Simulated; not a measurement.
Structures of Cs3Ga: which is lowest?

Plane-wave DFT with scalar-relativistic PAW potentials, cutoff 420 eV, Γ-centred meshes chosen by cell and gap, Gaussian smearing with energies taken to zero width. Every cell was relaxed (cell and atoms) in a run of its own, within the symmetry of its start. Functional: PBE.

Relaxed structures (starts from databases or built by putting these elements on another compound's sites):
A. R-3c, 8 atoms in the computed cell, a = 9.299 Å, c = 26.776 Å; sites (symmetry × multiplicity) Cs .2 × 18, Ga -3. × 6; start: built
B. Pm-3m, 4 atoms in the computed cell, a = 6.472 Å; sites (symmetry × multiplicity) Cs 4/mm.m × 3, Ga m-3m × 1; start: built

Q: Rank them by energy. Could pressure change the order?

A:
```tsv
structure	group	E − E(lowest) (meV/atom)	V (Å³/atom)	gap on mesh (eV)
A	R-3c	0.0	83.56	0.00
B	Pm-3m	105	67.78	0.00
```

A is lowest, 105 meV/atom under B. B is denser by 15.77 Å³/atom, so pressure favours it: ΔE/ΔV, with ΔE in eV and 1 eV/Å³ = 160.2 GPa, gives about 1.1 GPa for equal enthalpy if both cells were rigid, a rough figure since the two compress differently. Other structures may lie lower than all of these, and vibrations aren't counted.

Spin-orbit coupling is left out, which matters for the bands of heavy elements.

Time and hardware: of two timed runs behind this (PBE cell relaxation; inputs of 4 to 8 atoms), the shorter took 40 s of wall time and the longer 9.5 min, on one thread of Arm Neoverse V1. Launch command: `dft run input.yaml --threads 1 --pin off --max-ram 2560MiB --backend cpu --events-out ev --progress --plain --runs-dir out`. The hosts were shared with other jobs. The program was a development build.
